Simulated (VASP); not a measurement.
VASP inputs for CaS (zincblende)

INCAR

```
ENCUT = 600
IBRION = 2
EDIFFG = -5E-3
ISIF = 3
LASPH = .TRUE.
PREC = Accurate
LWAVE = .FALSE.
LCHARG = .FALSE.
NELM = 120
SIGMA = 0.02
ISMEAR = -1
EDIFF = 1E-7
GGA = PS
NSW = 40
NBANDS = 15
LREAL = .FALSE.
```

KPOINTS

```
KPOINTS created by Atomic Simulation Environment
0
Gamma
6 6 6
0 0 0
```

POSCAR

```
Ca S
 1.0000000000000000
    -0.0000000000000000    3.1516179375754327    3.1516179375754327
     3.1516179375754327    0.0000000000000000    3.1516179375754327
     3.1516179375754327    3.1516179375754327    0.0000000000000000
 Ca  S
   1   1
Cartesian
  0.0000000000000000  0.0000000000000000  0.0000000000000000
  1.5758089687877161  1.5758089687877161  1.5758089687877161
```

VASP ran with the recommended PBE PAW datasets (16 valence electrons in the cell).

Question: Predict the results.

Answer: relaxed cell vector lengths 4.410, 4.410, 4.410 Å; relaxed cell volume 60.63 Å³.

Timing: the PBEsol relaxation behind this (2 atoms in its input) took 22 s on one MPI rank of Intel Xeon Platinum 8488C. Launch command: `mpirun -np 1 vasp_std`. The host was shared, so the time is rough.
